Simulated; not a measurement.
# SrSi (CsCl type): a single-point run

Wanted: a converged single-point run for SrSi (CsCl type), and a check of what comes out. The structure is shown as the input types it.

Program: an electronic-structure code. Level of theory: DFT r2SCAN, scalar-relativistic, plane waves, PAW. These are calculated values, not measurements.

## (1) The structure to begin with

The structure is cubic, space group Pm-3m (No. 221). Conventional cell: a = 3.811 Å, b = 3.811 Å, c = 3.811 Å, α = 90.00°, β = 90.00°, γ = 90.00°. Sr (site symmetry m-3m) has 8 Si at 3.30 Å as nearest neighbours. Si (site symmetry m-3m) is surrounded by 8 Sr at 3.30 Å.

Structure file:

```cif
data_structure
_symmetry_space_group_name_H-M 'P 1'
_symmetry_Int_Tables_number 1
_cell_length_a 3.8112
_cell_length_b 3.8112
_cell_length_c 3.8112
_cell_angle_alpha 90.000
_cell_angle_beta 90.000
_cell_angle_gamma 90.000
_cell_volume 55.36
loop_
_atom_site_label
_atom_site_type_symbol
_atom_site_fract_x
_atom_site_fract_y
_atom_site_fract_z
_atom_site_occupancy
Sr1 Sr 0.00000 0.00000 0.00000 1
Si1 Si 0.50000 0.50000 0.50000 1
```

## (2) Input and run

File input.yaml:

```yaml
crystal:
  lattice:
    - [3.8112351836, 0.0, 0.0]
    - [0.0, 3.8112351836, 0.0]
    - [0.0, 0.0, 3.8112351836]
  atoms:
    - { symbol: Sr, position: [0.0, 0.0, 0.0] }
    - { symbol: Si, position: [0.5, 0.5, 0.5] }
basis:
  ecutwfc: "400 K"
  ecutrho_ratio: 4
kpoints:
  mp_grid: { grid: [10, 10, 10] }
hamiltonian:
  xc: r2scan
scf:
  occupations: { method: gaussian, width: 0.05 }
  max_iter: 75
output:
  forces: true
  stress: true
```

Launch:

```console
> dft run input.yaml --threads 2 --pin off --max-ram 2662MiB --backend cpu --events-out ev --progress --plain --runs-dir out
```

**Question.** How will this run end, and is anything wrong with its input?

Nothing was computed: the input was turned down at the start. The line that matters: «inconsistent input (basis.ecutwfc, kpoints): the smallest per-k basis holds n_pw = 0 plane waves (k-point 1, counted from 0 among those solved) but the deck needs at least 8 band(s) per channel ...»

In the input, basis.ecutwfc is 400 K. The unit is at fault. At this value the smallest basis holds 0 plane waves, fewer than the 8 bands to be solved.

The cure: set basis.ecutwfc to 500.
